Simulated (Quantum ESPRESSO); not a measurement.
Runs of Quantum ESPRESSO 7.5 on PtS. Symmetry: F-43m, No. 216, cubic system. Conventional cell: a = 5.791 Å, b = 5.791 Å, c = 5.791 Å, α = 90.00°, β = 90.00°, γ = 90.00°. Pt (site symmetry -43m) has 4 S at 2.51 Å as nearest neighbours. Around S (site symmetry -43m) lie 4 Pt at 2.51 Å. The cell comes from a database or a generator and needn't be the stable form of this composition.

```csv
task,level,potentials or basis,U,k mesh,cutoff (eV),start of the occupations,hubbard projectors,form of the LDA correlation,mixing beta,q mesh,mesh quality,gap on the mesh (eV),pressure (GPa)
Hubbard U by linear response,LDA+U,PseudoDojo 0.4.1 SR LDA standard,Pt d U = 2.0 eV,4 × 4 × 4,1034,default,atomic,PW92,0.3,2 × 2 × 2,coarse,none,(a)
Hubbard U by linear response,LDA+U,PseudoDojo 0.4.1 SR LDA standard,Pt d U = 6.0 eV,4 × 4 × 4,1034,default,atomic,PW92,0.3,2 × 2 × 2,coarse,none,-20.2
single point,PBE,SSSP 1.3 efficiency PBE,-,8 × 8 × 8,748,-,-,-,0.5,-,not flagged,none,-13.8
Hubbard U by linear response,LDA+U,PseudoDojo 0.4.1 SR LDA standard,Pt d U = 0.0001 eV,4 × 4 × 4,1034,default,atomic,PW92,0.3,2 × 2 × 2,coarse,none,-19.3
Hubbard U by linear response,LDA+U,PseudoDojo 0.4.1 SR LDA standard,Pt d U = 8.0 eV,4 × 4 × 4,1034,default,atomic,PW92,0.3,2 × 2 × 2,coarse,none,-20.2
```

Alike in all rows: no spin polarisation; cell as given; smearing fermi-dirac 0.05 eV.

Estimate the missing entries.

(a) -19.8.

Caveats: some runs use coarse meshes; U without spin polarisation on a metal has little footing (some runs).

A k mesh can miss the band edges, and the runs leave out spin-orbit coupling on Pt.

A gap of «none» marks a metal or a gap under the smearing width.

Not every run made on this cell is shown here.

Cost: 5 timed runs behind this (inputs of 2 atoms) took 35 s to 3.7 min of wall time each (median 3.5 min), on one thread of Arm Neoverse V1. Of these: PBE single point, 35 s. The hosts were shared with other jobs.
